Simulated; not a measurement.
# Relaxing ScCd

Method: DFT PBE, scalar-relativistic, plane waves, PAW. Cutoff 420 eV, Γ-centred k mesh, Gaussian smearing, no spin polarisation in the final step.

ScCd was placed on the zinc blende structure type (F-43m, No. 216), with Sc in place of Zn, Cd in place of S, at a guessed volume.

```yaml
crystal:
  lattice:
    - [0.00000, 2.85184, 2.85184]
    - [2.85184, 0.00000, 2.85184]
    - [2.85184, 2.85184, 0.00000]
  atoms:
    - { symbol: Sc, position: [0.00000, 0.00000, 0.00000] }
    - { symbol: Cd, position: [0.75000, 0.75000, 0.75000] }
```

Cell and atoms relax at zero pressure; the relaxation can't lower the symmetry of the start. After a coarse first stage the cell is made exact in the group found at 0.06 Å.

The zero of energy is the elements' standard structures at the same level; no fitted shifts are applied.

(1) What does it relax into?

(2) What are its volume, energy, density and gap?

Answers

(1) It keeps F-43m (No. 216). The result has the zinc blende structure. Conventional cell: a = 6.513 Å. Around Sc lie 4 Cd at 2.82 Å; around Cd lie 4 Sc at 2.82 Å.

```
Sc Cd
1.0
     0.00000    3.25658    3.25658
     3.25658    0.00000    3.25658
     3.25658    3.25658    0.00000
Sc Cd
1 1
Direct
  0.00000 0.00000 0.00000
  0.75000 0.75000 0.75000
```

(2) The volume per atom is 34.54 Å³, the density is 3.78 g/cm³ and the energy over the elements is 0.82 eV/atom. The gap on the 14×14×14 mesh is 0 eV (a metal).

The final run used a 14×14×14 mesh on its 2-atom cell and 0.10 eV smearing. The k mesh leaves about 4 meV/atom of noise in metals. Symmetry constrained the relaxation, so the result can be a saddle point.

Cost: 3 runs of about 0.93 core-minutes in all, on Arm Neoverse V2 (shared hosts).